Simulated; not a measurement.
A relaxed cell of Hf₂S is given with its symmetry left out. The cell was found from a structure generator's guess, not taken from experiment.

Theory: DFT PBE, scalar-relativistic, plane waves, PAW. Cutoff 420 eV, Γ-centred mesh, Gaussian smearing, no spin polarisation.

```
CELL_PARAMETERS angstrom
3.21967 0.00000 0.00000
-1.60983 2.78832 0.00000
0.00000 0.00000 6.68686
ATOMIC_POSITIONS crystal
Hf 0.00000 0.00000 0.73193
Hf 0.00000 0.00000 0.26807
S 0.33333 0.66667 0.00000
```

Energies over the elements count from the elements' standard structures at the same level, with no fitted energy shifts.

Question: Find its symmetry and describe it.

Answer: P-6m2 (No. 187). Conventional cell: a = 3.220 Å, c = 6.687 Å. Around Hf lie 3 S at 2.58 Å, 7 Hf at 3.10–3.22 Å and 1 Hf at 3.59 Å; S is surrounded by 6 Hf at 2.58 Å and 6 S at 3.22 Å.

Question: How far does it lie from the elements in energy?

Answer: −0.66 eV/atom. Whether it is stable depends on the other phases of the system, which aren't compared here.

Question: Is it a metal?

Answer: There is no gap on the 18×18×8 mesh, but valence and conduction bands overlap by only 0.20 eV, so at this level it is a semimetal.

Question: From what recipe could a structure generator have reached it?

Answer: One such recipe: ordered vacancies on the anion sites of nickel arsenide (P-6m2, No. 187). Other recipes can lead to the same cell.

The last run used an 18×18×8 mesh (in the run's order of axes) for its 3-atom cell and Gaussian smearing of 0.10 eV. These runs have no spin–orbit coupling, which can matter for Hf. The zero gap may come from the functional, which often closes small gaps, or the cell may be a true semimetal. The reference form of S is held partly by dispersion forces, which this level lacks. Symmetry constrained the relaxation, so the result can be a saddle point.

Wall-clock times with 3 atoms in the input, where recorded: PBE single point, 4.6 s; PBE cell relaxation (2 runs), 50 s to 4 min each. They ran on one thread of Arm Neoverse V1. Launch command: `dft run input.yaml --threads 1 --pin off --max-ram 2048MiB --backend cpu --events-out ev --progress --plain --runs-dir out`. The times give a sense of scale, and aren't a controlled comparison. The hosts were shared, so the times are rough. The program was a development build.
